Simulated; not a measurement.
# Gradients around a point defect in InP with Se replacing P

Defect: Se replacing P, cell charge +1, 54 atoms; a supercell of InP (zinc blende type, F-43m) built from an entry of the Crystallography Open Database (COD), with the ions relaxed around the defect (PBE).

Space group F-43m (No. 216); a = 17.5830 Å.

| site | Wyckoff | site symmetry | x | y | z |
| --- | --- | --- | --- | --- | --- |
| In1 | 16e | .3m | 0.4115 | 0.0885 | 0.4115 |
| In3 | 24g | 2.mm | 0.7500 | 0.0838 | 0.7500 |
| In5 | 48h | ..m | 0.7511 | 0.9169 | 0.5831 |
| In14 | 4d | -43m | 0.7500 | 0.7500 | 0.7500 |
| In18 | 16e | .3m | 0.0832 | 0.5832 | 0.9168 |
| Se | 4a | -43m | 0.5000 | 0.0000 | 0.5000 |
| P29 | 48h | ..m | 0.6672 | 0.9988 | 0.6672 |
| P32 | 16e | .3m | 0.8332 | 0.8332 | 0.6668 |
| P36 | 16e | .3m | 0.1665 | 0.6665 | 0.8335 |
| P42 | 24f | 2.mm | 0.0000 | 0.6663 | 0.0000 |

One atom of each set is listed; the run and its k-mesh use a cell of 54 atoms with edges of 12.43, 12.43, 12.43 Å.

The numbers come from a DFT calculation (r2SCAN, plane waves and PAW, scalar-relativistic, 500 eV cutoff, Γ-centred 2×2×2 k-points, Fermi–Dirac smearing 0.01 eV, cell charge +1).

V_zz is the principal component of the electric field gradient with the largest magnitude, η = (V_xx − V_yy)/V_zz and C_Q = eQV_zz/h.

Moments used: Q(115In) = 772.0 mb. A dash for C_Q marks nuclei without such a moment.

(1) What gradients do the nuclei at and around the defect feel?

Results:

(1) The run is not spin-polarised.

| site | atoms alike | distance (Å) | V_zz (10²¹ V/m²) | η | C_Q (MHz) |
| --- | --- | --- | --- | --- | --- |
| Se | 1 | 0.00 | 0.00 | – | – |
| In1 | 4 | 2.70 | 16.85 | 0.00 | 315 |
| P29 | 12 | 4.16 | 0.81 | 0.28 | – |
| In5 | 12 | 4.87 | -1.18 | 0.77 | -22.0 |
| P42 | 6 | 5.87 | 0.13 | 0.94 | – |
| In3 | 6 | 6.39 | 0.97 | 0.63 | 18.1 |
| P36 | 4 | 7.18 | -0.14 | 0.00 | – |
| In18 | 4 | 7.61 | 0.20 | 0.00 | 3.81 |

The nearest sites are listed, then the nearest (where missing) and the farthest of each element: 8 of 10 sites, with |V_zz| up to 0.081 on the others.

In the pure host every site is cubic and has no gradient, so all of these come from the defect and its images.

The impurity has 4 In at 2.70 Å.

The defect repeats with the cell of 54 atoms, so it feels its images. In3, P36 and In18 lie about as near to a second image as to the first, so V_zz and η there (zeros too) aren't those beside a lone defect. The relaxation keeps the site symmetry -43m of the start, so the impurity can't leave its site; a start off the site could end lower. A uniform background compensates the cell's charge. Without spin–orbit coupling (the program notes it for In) the gradients can shift by some per cent, and by up to a factor of two as the program warns. Where η is near 1 the sign of V_zz means little.

The run behind this (54 atoms in its input) took 52 s (wall time) on 4 threads of AMD EPYC 9R14 (Zen 4), with a peak memory of 6 GiB. The command was `dft run input.yaml --threads 4 --pin off --max-ram 8192MiB --backend cpu --events-out ev --progress --plain --runs-dir out`. The machine was shared, so the time is rough. The program was a development build.
